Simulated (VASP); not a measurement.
# MgS: convergence, mode Grüneisen parameters at the zone centre

MgS, Fm-3m (no. 225), 2 atoms in the cell. PBEsol, mode Grueneisen parameters; PAW potentials S, Mg (PBE set). VASP 6.6.1.

Wanted: mode Grüneisen parameters within 0.05.

Geometry: relaxed with this functional.

The series start from Plane-wave cutoff (eV): 340; k mesh: 6x6x6; SCF threshold (eV): 1e-7; Precision mode: Accurate. Each series keeps the choices made before it, and each single choice may use up half of a tolerance. Times cover all steps of a run.

## Plane-wave cutoff (eV)

| Plane-wave cutoff (eV) | Mode Grüneisen parameters, largest deviation | Time (s) |
|---|---|---|
| 260 | 0.024 | 20 |
| 300 | 0.031 | 22 |
| 340 | 0.006 | 25 |
| 390 | 0.005 | 23 |
| 470 (reference) | 0.000 | 38 |

Chosen: 340, the loosest value from which every tighter one stays within half of the tolerance.

## k mesh

| k mesh | Mode Grüneisen parameters, largest deviation | Time (s) |
|---|---|---|
| 4x4x4 | 0.038 | 20 |
| 6x6x6 | 0.020 | 25 |
| 8x8x8 | 0.011 | 29 |
| 10x10x10 (reference) | 0.000 | 38 |

Chosen: 6x6x6.

## SCF threshold (eV)

| SCF threshold (eV) | Mode Grüneisen parameters, largest deviation | Time (s) |
|---|---|---|
| 1e-6 | 0.078 | 19 |
| 1e-7 | 0.014 | 25 |
| 1e-8 (reference) | 0.000 | 24 |

Chosen: 1e-7.

## Precision mode

| Precision mode | Mode Grüneisen parameters, largest deviation | Time (s) |
|---|---|---|
| Accurate | 0.000 | 25 |
| Normal | 0.052 | 16 |
| Single | 0.081 | 16 |

Chosen: Accurate; no other choice that stays within half of the tolerance saves 30 % of the time.

## All choices together

| Input | Mode Grüneisen parameters, largest deviation | Time (s) |
|---|---|---|
| program defaults, k mesh 6x6x6 (naive) | 0.105 | 6.2 |
| chosen settings | 0.003 | 25 |
| reference settings throughout | 0.000 | 73 |

The tolerance is met.

Values of the reference run: Mode Grüneisen parameters: 2.814, 2.814, 2.814.

## The input

INCAR:
```
SYSTEM = MgS
PREC     = Accurate       ! precision mode
ENCUT    = 340            ! plane-wave cutoff, eV
EDIFF    = 1E-7           ! SCF threshold, eV
ISMEAR   = 0              ! smearing method
SIGMA    = 0.02           ! smearing width, eV
LREAL    = .FALSE.        ! projectors in reciprocal space
LASPH    = .TRUE.         ! aspherical terms in the spheres
ALGO     = Normal         ! electronic algorithm
NELM     = 120            ! most SCF steps
LWAVE    = .FALSE.        ! write WAVECAR
LCHARG   = .FALSE.        ! write CHGCAR
GGA      = PS             ! functional
KPAR     = 2            
IBRION   = 6              ! ionic algorithm
NFREE    = 2            
POTIM    = 0.015          ! step
NSW      = 1              ! ionic steps
ISIF     = 2              ! what is computed and relaxed
```

KPOINTS:
```
Automatic mesh
0
Gamma
  6 6 6
  0 0 0
```

POSCAR.step1:
```
MgS
 1.0000000000000000
     0.0000000000000000    2.5800635909587402    2.5800635909587402
     2.5800635909587402    0.0000000000000000    2.5800635909587402
     2.5800635909587402    2.5800635909587402    0.0000000000000000
 S   Mg
   1   1
Direct
  0.5000000000000000  0.5000000000000000  0.5000000000000000
  0.0000000000000000  0.0000000000000000 -0.0000000000000000
```

POSCAR.step2:
```
MgS
 1.0000000000000000
     0.0000000000000000    2.5887215873606215    2.5887215873606215
     2.5887215873606215    0.0000000000000000    2.5887215873606215
     2.5887215873606215    2.5887215873606215    0.0000000000000000
 S   Mg
   1   1
Direct
  0.5000000000000000  0.5000000000000000  0.5000000000000000
  0.0000000000000000  0.0000000000000000 -0.0000000000000000
```

POSCAR.step3:
```
MgS
 1.0000000000000000
     0.0000000000000000    2.5973220544853608    2.5973220544853608
     2.5973220544853608    0.0000000000000000    2.5973220544853608
     2.5973220544853608    2.5973220544853608    0.0000000000000000
 S   Mg
   1   1
Direct
  0.5000000000000000  0.5000000000000000  0.5000000000000000
  0.0000000000000000  0.0000000000000000 -0.0000000000000000
```

Commands (each step's output is kept before the next begins):
```
cat potpaw_PBE.64/S/POTCAR potpaw_PBE.64/Mg/POTCAR > POTCAR
cp POSCAR.step1 POSCAR
mpirun -np 2 vasp_std > vasp.out
rm WAVECAR CHG
cp POSCAR.step2 POSCAR
mpirun -np 2 vasp_std > vasp.out
rm WAVECAR CHG
cp POSCAR.step3 POSCAR
mpirun -np 2 vasp_std > vasp.out
```

Limits: the long-range field of polar modes isn't in these frequencies, so the longitudinal modes come out as transverse ones; the cell was relaxed beforehand at a higher cutoff and on a dense mesh; whether these settings would do for relaxing it wasn't tried.

The chosen input took VASP 6.6.1 25 s on 2 cores (Intel Xeon 6975P-C (Granite Rapids)), a shared host.
